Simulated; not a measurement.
**RaS (CsCl type): equation of state and elastic constants**

An exercise on one series of results from a longer session: the logs are not shown, and one member is left open.

Method: DFT PBE, scalar-relativistic, plane waves, PAW.

1 further run of the same task is left out (it didn't finish).

## The starting structure

It takes space group Pm-3m (No. 221, cubic). Conventional cell: a = 3.946 Å, b = 3.946 Å, c = 3.946 Å, α = 90.00°, β = 90.00°, γ = 90.00°. Ra (site symmetry m-3m) has 8 S at 3.42 Å as nearest neighbours. S (site symmetry m-3m) has 8 Ra at 3.42 Å as nearest neighbours.

Coordinates:

```
Ra S
1.0
     3.94577    0.00000    0.00000
     0.00000    3.94577    0.00000
     0.00000    0.00000    3.94577
Ra S
1 1
Direct
  0.00000 0.00000 0.00000
  0.50000 0.50000 0.50000
```

An earlier run at PBE left this cell at 30.716 Å³/atom and 0.01 GPa (10×10×10 mesh).

Volume factors to run: 0.980, 1.020, 0.960, 1.040, 1.070, 1.100, 0.945.

The first run:

Input file input.yaml:

```yaml
crystal:
  lattice:
    - [3.9192855245, 0.0, 0.0]
    - [0.0, 3.9192855245, 0.0]
    - [0.0, 0.0, 3.9192855245]
  atoms:
    - { symbol: Ra, position: [0.0, 0.0, 0.0] }
    - { symbol: S, position: [0.5, 0.5, 0.5] }
basis:
  ecutwfc: 600
  ecutrho_ratio: 5
kpoints:
  mp_grid: { grid: [10, 10, 10] }
hamiltonian:
  xc: pbe
scf:
  occupations: { method: gaussian, width: 0.05 }
output:
  forces: true
  stress: true
  eigenvalues: true
```

Among the steps run: Volume × 0.980; Scaling the volume by 1.020; Scaling the volume by 0.960; At 1.040 of the relaxed volume; At 1.070 of the relaxed volume; Scaling the volume by 1.100; Scaling the volume by 0.945.

One table of the session follows, with a row left open; its other results are not shown here.

It belongs to the step «The fit». 

```
volume (Å³/atom)  energy (meV/atom)  pressure (GPa)  gap (eV)
          29.027              13.52            2.69      1.81
          29.487               6.97            1.88      1.85
          30.102               1.69            0.89      1.89
          30.716               0.00            0.01      1.93
          31.330               1.53           -0.79      1.96
          31.945               5.95           -1.50      1.99
          32.866                  ?               ?         ?
          33.788              33.74           -3.24      2.05
```

**Question.** Estimate the row for volume (Å³/atom) = 32.866.

Worked estimate for «energy (meV/atom)». A straight line through the neighbours (31.945, 5.95) and (33.788, 33.74) gives 5.95 + (33.74 − 5.95) × (32.866 − 31.945) / (33.788 − 31.945) = 19.84; a parabola fitted to 3 rows on both sides gives 17.11.

**Answer.** energy (meV/atom): 17.36; pressure (GPa): -2.44; gap (eV): 2.03. In «energy (meV/atom)» the line misses by +2.48 and the parabola by -0.25.

Wall times with 2 atoms in the input, where recorded: PBE single point (8 runs), 1.5 to 11 s each; PBE elastic-constant run, 13 s. They ran on 2 threads of Arm Neoverse V1. Launch command: `dft run input.yaml --threads 2 --pin off --max-ram 3072MiB --backend cpu --events-out ev --progress --plain --runs-dir out`. This isn't a like-for-like benchmark. The hosts were shared with other jobs. The program was a development build.
